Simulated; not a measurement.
## Polymorphs of BeZn₃Se₄

All numbers below come from DFT PBE, scalar-relativistic, plane waves, PAW. All cells share a 420 eV cutoff and Γ-centred k meshes spaced at most about 0.3 Å⁻¹ (2π included). No spin polarisation.

The zero of energy is the elements' standard structures at the same level; no fitted shifts are applied.

Temperature and zero-point effects are left out. Only the structures computed here compete, so a lower one can exist. Kohn–Sham gaps at this level usually fall short of measured ones. The reference form of Se is held partly by dispersion forces, which this level lacks.

Invented guesses were relaxed alike, and ends that match in structure were merged. ΔE counts from the first row. Coordination counts Se atoms around Be and Zn (those within 1.25 times the shortest such distance or 1.15 times the sum of covalent radii). The ends were matched against large subsets of the Crystallography Open Database and the Materials Project, so a missing match doesn't prove that a structure is unreported.

| # | reached from | type and space group | atoms | Å³/atom | coordination | ΔE (meV/atom) | gap on mesh (eV) | in databases |
| --- | --- | --- | --- | --- | --- | --- | --- | --- |
| 1 | a cell proposed by chemical analogy | I-42m (No. 121) | 8 | 21.8 | Be 4, Zn 4 | 0 | 1.74 | no match |
| 2 | a cell proposed by chemical analogy | Pmn2_1 (No. 31) | 16 | 21.8 | Be 4, Zn 4 | 2 | 1.76 | no match |
| 3 | Be and Zn ordered on zinc blende sites | Pmm2 (No. 25) | 8 | 21.9 | Be 4, Zn 4 | 7 | 1.65 | no match |
| 4 | Be and Zn ordered on zinc blende sites | P-43m (No. 215) | 8 | 21.9 | Be 4, Zn 4 | 7 | 1.76 | no match |
| 5 | Be and Zn ordered on zinc blende sites | P-4m2 (No. 115) | 8 | 21.9 | Be 4, Zn 4 | 13 | 1.63 | no match |
| 6 | VCu3S4 type (P-43m) | P-43m (No. 215) | 8 | 24.8 | Be 4, Zn 4 | 108 | 1.37 | no match |

The first two are tied within the noise. The first: Space group I-42m (No. 121), tetragonal, a = 5.595 Å, c = 11.155 Å. Around Be lie 4 Se at 2.26 Å; Zn on a site of symmetry -4 has 4 Se at 2.47 Å; Zn on a site of symmetry -42m is surrounded by 4 Se at 2.49 Å; Se has 1 Be at 2.26 Å and 3 Zn at 2.47–2.49 Å. Its energy over the elements is −0.723 eV/atom. It lies below the elements, which doesn't yet make it stable against other compounds or structures. An observed structure of this formula, if there is one, may be missing.

```cif
data_structure
_symmetry_space_group_name_H-M 'I-42m'
_symmetry_Int_Tables_number 121
_cell_length_a 5.5952
_cell_length_b 5.5952
_cell_length_c 11.1549
_cell_angle_alpha 90.000
_cell_angle_beta 90.000
_cell_angle_gamma 90.000
_cell_volume 349.22
loop_
_atom_site_label
_atom_site_type_symbol
_atom_site_symmetry_multiplicity
_atom_site_Wyckoff_symbol
_atom_site_fract_x
_atom_site_fract_y
_atom_site_fract_z
_atom_site_occupancy
Be1 Be 2 a 0.00000 0.00000 0.00000 1
Zn1 Zn 4 d 0.50000 0.00000 0.25000 1
Zn2 Zn 2 b 0.50000 0.50000 0.00000 1
Se1 Se 8 i 0.76713 0.23287 0.11796 1
```

The second: Space group Pmn2_1 (No. 31), orthorhombic, a = 7.887 Å, b = 6.828 Å, c = 6.488 Å. Be is surrounded by 4 Se at 2.25–2.26 Å; Zn on a site of symmetry m is surrounded by 4 Se at 2.47–2.50 Å; around Zn on a site of symmetry 1 lie 4 Se at 2.46–2.48 Å; Se on a site of symmetry m has 1 Be at 2.26 Å and 3 Zn at 2.46–2.47 Å; 2 more sites not described. Counting Se atoms around Be and Zn, the first and the second both have Be 4, Zn 4. Cells relaxed within their symmetry can be saddle points.

```
CELL_PARAMETERS angstrom
7.88656 0.00000 0.00000
0.00000 6.82841 0.00000
0.00000 0.00000 6.48801
ATOMIC_POSITIONS crystal
Be 0.00000 0.83046 0.99720
Be 0.50000 0.16954 0.49720
Zn 0.50000 0.84142 0.99818
Zn 0.74881 0.66963 0.49979
Zn 0.25119 0.66963 0.49979
Zn 0.00000 0.15858 0.49818
Zn 0.75119 0.33037 0.99979
Zn 0.24881 0.33037 0.99979
Se 0.00000 0.82683 0.34583
Se 0.23474 0.67545 0.88172
Se 0.76526 0.67545 0.88172
Se 0.50000 0.85873 0.38077
Se 0.50000 0.17317 0.84583
Se 0.73474 0.32455 0.38172
Se 0.26526 0.32455 0.38172
Se 0.00000 0.14127 0.88077
```
